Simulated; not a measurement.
**Ba6Lu2W3O18 — field gradients at the nuclei**

The cell is a COD entry whose atoms were relaxed with PBE, the cell held.

```yaml
crystal:
  lattice:
    - [2.92450, 1.68846, 14.18833]
    - [-2.92450, 1.68846, 14.18833]
    - [0.00000, -3.37692, 14.18833]
  atoms:
    - { symbol: Ba, position: [0.18756, 0.18756, 0.18756] }
    - { symbol: Ba, position: [0.81244, 0.81244, 0.81244] }
    - { symbol: Ba, position: [0.36380, 0.36380, 0.36380] }
    - { symbol: Ba, position: [0.63620, 0.63620, 0.63620] }
    - { symbol: Ba, position: [0.08805, 0.08805, 0.08805] }
    - { symbol: Ba, position: [0.91195, 0.91195, 0.91195] }
    - { symbol: Lu, position: [0.27524, 0.27524, 0.27524] }
    - { symbol: Lu, position: [0.72476, 0.72476, 0.72476] }
    - { symbol: W, position: [0.00000, 0.00000, 0.00000] }
    - { symbol: W, position: [0.44901, 0.44901, 0.44901] }
    - { symbol: W, position: [0.55099, 0.55099, 0.55099] }
    - { symbol: O, position: [0.31060, 0.78912, 0.31060] }
    - { symbol: O, position: [0.31060, 0.31060, 0.78912] }
    - { symbol: O, position: [0.78912, 0.31060, 0.31060] }
    - { symbol: O, position: [0.68940, 0.21088, 0.68940] }
    - { symbol: O, position: [0.21088, 0.68940, 0.68940] }
    - { symbol: O, position: [0.68940, 0.68940, 0.21088] }
    - { symbol: O, position: [0.86936, 0.33916, 0.86936] }
    - { symbol: O, position: [0.86936, 0.86936, 0.33916] }
    - { symbol: O, position: [0.33916, 0.86936, 0.86936] }
    - { symbol: O, position: [0.13064, 0.66084, 0.13064] }
    - { symbol: O, position: [0.66084, 0.13064, 0.13064] }
    - { symbol: O, position: [0.13064, 0.13064, 0.66084] }
    - { symbol: O, position: [0.42672, 0.89185, 0.42672] }
    - { symbol: O, position: [0.42672, 0.42672, 0.89185] }
    - { symbol: O, position: [0.89185, 0.42672, 0.42672] }
    - { symbol: O, position: [0.57328, 0.10815, 0.57328] }
    - { symbol: O, position: [0.10815, 0.57328, 0.57328] }
    - { symbol: O, position: [0.57328, 0.57328, 0.10815] }
```

Atom numbers follow the list; atoms alike are taken as one site, whose name carries the number of the first.

All values are calculated (DFT, r2SCAN, plane waves and PAW, scalar-relativistic, 500 eV cutoff, Γ-centred 4×4×4 k-points, Fermi–Dirac smearing 0.02 eV), not measured.

Conventions: |V_zz| ≥ |V_yy| ≥ |V_xx|, η = (V_xx − V_yy)/V_zz, C_Q = eQV_zz/h. Directions are in the Cartesian axes of the cell vectors above, for the atom listed; none is given where the gradient is under 0.02 or η is above 0.95.

(1) Give the quadrupolar parameters of the distinct sites.

Results:

(1) 

```
site  first atom                                                          first shell  V_zz (10²¹ V/m²)     η  direction of V_zz (x, y, z)
 Ba1           1                                                  12 O at 2.79–3.16 Å              0.21  0.00               0.00 0.00 1.00
 Ba3           3                                                  12 O at 2.80–3.00 Å             -3.91  0.00               0.00 0.00 1.00
 Ba5           5                                                  12 O at 2.72–3.08 Å            -0.078  0.00               0.00 0.00 1.00
  Lu           7                                                   6 O at 2.14–2.25 Å              2.61  0.00               0.00 0.00 1.00
  W9           9                                                        6 O at 1.93 Å              2.71  0.00               0.00 0.00 1.00
 W10          10                                                   6 O at 1.85–2.05 Å             10.78  0.00               0.00 0.00 1.00
 O12          12                              1 W at 1.85 Å; also 4 Ba at 2.72–2.95 Å             -1.83  0.07              0.80 -0.46 0.37
 O18          18  1 W at 1.93 Å, 1 Lu at 2.25 Å, angle 177°; also 4 Ba at 2.93–3.08 Å              1.00  0.05             0.75 -0.44 -0.49
 O24          24  1 W at 2.05 Å, 1 Lu at 2.14 Å, angle 172°; also 4 Ba at 2.80–3.16 Å              2.05  0.14             0.74 -0.43 -0.52
```

An axis of threefold or higher order runs through Ba1, Ba3, Ba5, Lu, W9 and W10, so V_zz lies along it and η is zero. At O18 V_zz points along the shorter of its two bonds, to W (within 6°). At O24 V_zz points along the line of its two bonds (within 5°).

The largest force is 0.5 eV/Å, so the atoms aren't at the calculated equilibrium and relaxing them would move these values. Without spin–orbit coupling the gradients at and beside Lu and W can be off by some per cent, at some sites by more. The database positions were far from equilibrium, so the relaxed structure may not be the compound's real one.

The run took 4.5 min of wall time (4.5 min of CPU time) and 2.2 GiB at its peak, on 1 thread of Arm Neoverse V2 (aarch64; 8 cores open to the job, memory cap 3.0 GiB, no GPU), a shared host with a load of 0.2 a core.
